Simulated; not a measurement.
# SbTePd: a short molecular-dynamics run

A trajectory of SbTePd, a distorted structure with 12 atoms that was not relaxed first: 40 steps of 0.5 fs at constant energy, with velocities drawn for 900 K.

Program: an electronic-structure code. Level of theory: DFT PBE, plane waves, PAW, scalar-relativistic, no spin polarisation. These are calculated values, not measurements.

## (1) The system as given

The cell holds 12 atoms (Pd4Sb4Te4): a = 6.833 Å, b = 6.629 Å, c = 6.645 Å, α = 88.92°, β = 88.28°, γ = 93.70°.

Structure file:

```cif
data_structure
_symmetry_space_group_name_H-M 'P 1'
_symmetry_Int_Tables_number 1
_cell_length_a 6.8329
_cell_length_b 6.6287
_cell_length_c 6.6453
_cell_angle_alpha 88.918
_cell_angle_beta 88.276
_cell_angle_gamma 93.697
_cell_volume 300.16
loop_
_atom_site_label
_atom_site_type_symbol
_atom_site_fract_x
_atom_site_fract_y
_atom_site_fract_z
_atom_site_occupancy
Pd1 Pd 0.99489 0.99860 0.97430 1
Pd2 Pd 0.51094 0.98412 0.49531 1
Pd3 Pd 0.49985 0.50160 0.99540 1
Pd4 Pd 0.00268 0.51089 0.49562 1
Sb1 Sb 0.64598 0.63331 0.62125 1
Sb2 Sb 0.86939 0.37309 0.14933 1
Sb3 Sb 0.12369 0.87588 0.39015 1
Sb4 Sb 0.36329 0.12631 0.88882 1
Te1 Te 0.36862 0.35372 0.37535 1
Te2 Te 0.14141 0.60671 0.87238 1
Te3 Te 0.87210 0.13890 0.62816 1
Te4 Te 0.62136 0.87721 0.11806 1
```

## (2) Dynamics

input.yaml reads:

```yaml
crystal:
  lattice:
    - [6.828707, -0.217544, 0.102414]
    - [-0.217544, 6.624808, 0.064353]
    - [0.102414, 0.064353, 6.644223]
  atoms:
    - { symbol: Pd, position: [0.994888, 0.998595, 0.974297] }
    - { symbol: Pd, position: [0.510936, 0.984121, 0.495314] }
    - { symbol: Pd, position: [0.499848, 0.501596, 0.995404] }
    - { symbol: Pd, position: [0.002676, 0.510888, 0.49562] }
    - { symbol: Sb, position: [0.645984, 0.633313, 0.621253] }
    - { symbol: Sb, position: [0.869393, 0.373086, 0.149332] }
    - { symbol: Sb, position: [0.123685, 0.875877, 0.390152] }
    - { symbol: Sb, position: [0.36329, 0.126313, 0.888822] }
    - { symbol: Te, position: [0.368617, 0.353715, 0.375352] }
    - { symbol: Te, position: [0.141413, 0.606712, 0.872375] }
    - { symbol: Te, position: [0.872103, 0.138897, 0.628164] }
    - { symbol: Te, position: [0.621362, 0.877207, 0.118063] }
kpoints:
  mp_grid: { grid: [2, 2, 2] }
magnetization:
  spin_polarized: false
scf:
  occupations: { method: fermi_dirac, width: 0.1 }
hamiltonian:
  pseudopotentials: { kind: paw }
  xc: pbe
basis:
  ecutwfc: 420
md:
  timestep: 0.5
  n_steps: 40
  ensemble: nve
  temperature: 900.0
  initial_velocities: maxwell_boltzmann
  seed: 382100
```

Launch:

```
> dft run input.yaml --threads 2 --pin off --max-ram 2560MiB --backend cpu --events-out ev --progress --plain --runs-dir out
```

Before running it: what results should come out? Wanted: temperature, first and last step; temperature, second half; potential energy, second half; largest change of the total energy; mean square displacement, second half.

**Answer**, as computed:

```
                             quantity                            value
                               length               40 steps of 0.5 fs
     temperature, first and last step                    900 and 813 K
             temperature, second half    mean 839 K, from 813 to 865 K
        potential energy, second half       +7 meV/atom from the start
   largest change of the total energy                    0.00 meV/atom
mean square displacement, second half  Te 0.005, Pd 0.005, Sb 0.001 Å²
```

In words: The temperature starts at 900 K and averages 839 K in the second half, where it still falls, from 865 to 813 K. The total energy strays from its start by at most 0.00 meV/atom, under 0.1 % of the mean kinetic energy, which is good for a step of 0.5 fs. No atom gets farther than 0.15 Å from its start, with the drift of the whole removed, against a typical distance of 2.7 Å between sites at the start. Averages from a run of 20 fs with 12 atoms are rough. The k-mesh is coarse for this cell.

Timing: the run behind this (12 atoms in its input) needed 99 s of wall time on 2 threads of Intel Xeon 6975P-C (Granite Rapids). The host was shared, so the time is rough. The program was a development build.
